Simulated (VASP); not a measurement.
**A VASP 6.6.1 single-point calculation on RbPbCl3**

INCAR

```
TIME = 2
NBANDS = 30
GGA = PE
EDIFF = 1E-7
NSW = 0
ENCUT = 520
ISIF = 2
LASPH = .TRUE.
SIGMA = 0.02
PREC = Accurate
ISMEAR = -1
LCHARG = .FALSE.
ALGO = Damped
NELM = 93
LREAL = .FALSE.
IBRION = -1
LWAVE = .FALSE.
```

KPOINTS

```
KPOINTS created by Atomic Simulation Environment
0
Gamma
4 4 4
0 0 0
```

POSCAR

```
Rb Pb Cl
 1.0000000000000000
     5.6579630926346454   -0.0000000000000000    0.0000000000000000
    -0.0000000000000000    5.6579630926346454    0.0000000000000000
     0.0000000000000000    0.0000000000000000    5.6579630926346454
 Rb  Pb  Cl
   1   1   3
Cartesian
 -0.0000000000000000  0.0000000000000000 -0.0000000000000000
  2.8289815463173222  2.8289815463173222  2.8289815463173222
  2.8289815463173222  2.8289815463173222  0.0000000000000000
  2.8289815463173222 -0.0000000000000000  2.8289815463173222
  0.0000000000000000  2.8289815463173222  2.8289815463173222
```

The recommended PBE PAW datasets give the neutral cell 44 valence electrons.

Command

```
mpirun -np 1 vasp_std
```

OSZICAR

```
N       E                     dE             d eps       ncg     rms           ort
DAV:   1     0.622856939412E+03    0.62286E+03   -0.18071E+04   300   0.142E+03
DAV:   2     0.199211659418E+03   -0.42365E+03   -0.40371E+03   300   0.406E+02
DAV:   3     0.538679615385E+02   -0.14534E+03   -0.13898E+03   300   0.263E+02
DAV:   4    -0.188262839232E+01   -0.55751E+02   -0.54532E+02   300   0.159E+02
DAV:   5    -0.132316906615E+02   -0.11349E+02   -0.11216E+02   300   0.659E+01
SDA:   6    -0.125585414095E+02    0.67315E+00   -0.20195E+02   300   0.101E+02   0.000E+00
DMP:   7    -0.563013077968E+01    0.69284E+01   -0.91261E+02   300   0.456E+02  -0.157E+02
DMP:   8     0.101434793351E+03    0.10706E+03   -0.21913E+04   300   0.110E+04  -0.132E+03
DMP:   9     0.613923974320E+03    0.51249E+03   -0.25189E+04   300   0.126E+04  -0.443E+03
DMP:  10     0.967981227385E+03    0.35406E+03   -0.67927E+04   300   0.340E+04  -0.496E+03
...
DMP:  85     0.916809893262E+03    0.34292E+03   -0.20869E+04   300   0.104E+04  -0.797E+02
DMP:  86     0.617490174715E+03   -0.29932E+03   -0.80163E+03   300   0.401E+03  -0.109E+03
DMP:  87     0.939369321519E+03    0.32188E+03   -0.16070E+04   300   0.804E+03  -0.771E+02
DMP:  88     0.604759024961E+03   -0.33461E+03   -0.16950E+04   300   0.847E+03  -0.537E+03
DMP:  89     0.931192297054E+03    0.32643E+03   -0.14488E+04   300   0.724E+03  -0.569E+02
DMP:  90     0.657285393693E+03   -0.27391E+03   -0.50097E+03   300   0.250E+03   0.183E+02
DMP:  91     0.949710683553E+03    0.29243E+03   -0.11289E+04   300   0.564E+03  -0.778E+02
DMP:  92     0.654956393373E+03   -0.29475E+03   -0.48615E+03   300   0.243E+03   0.524E+01
DMP:  93     0.950664116476E+03    0.29571E+03   -0.10290E+04   300   0.515E+03  -0.359E+02
   1 F= 0.95066412E+03 E0= 0.95066666E+03  d E =-.509395E-02
```

Standard output (part)

```
POSCAR found type information on POSCAR RbPbCl
 POSCAR found :  3 types and       5 ions
 LDA part: xc-table for (Slater+PW92), standard interpolation
 POSCAR, INCAR and KPOINTS ok, starting setup
 WAVECAR not read
 entering main loop
 final diagonalization occupied
|     The electronic self-consistency was not achieved in the given           |
|     number of steps (NELM). The forces and other quantities evaluated       |
|     might not be reliable so examine the results carefully. If you find     |
|     spurious results, we suggest increasing NELM, if you were close to      |
|     convergence or switching to a different ALGO or adjusting the           |
|     density mixing parameters otherwise.                                    |
```

It didn't converge.

What is wrong with this input?

Damping step far too long. It didn't converge.

Time and hardware: the VASP run behind this (5 atoms in its input) lasted 2.4 min of wall time on one MPI rank of Intel Xeon Platinum 8488C. The host was shared, so the time is rough.
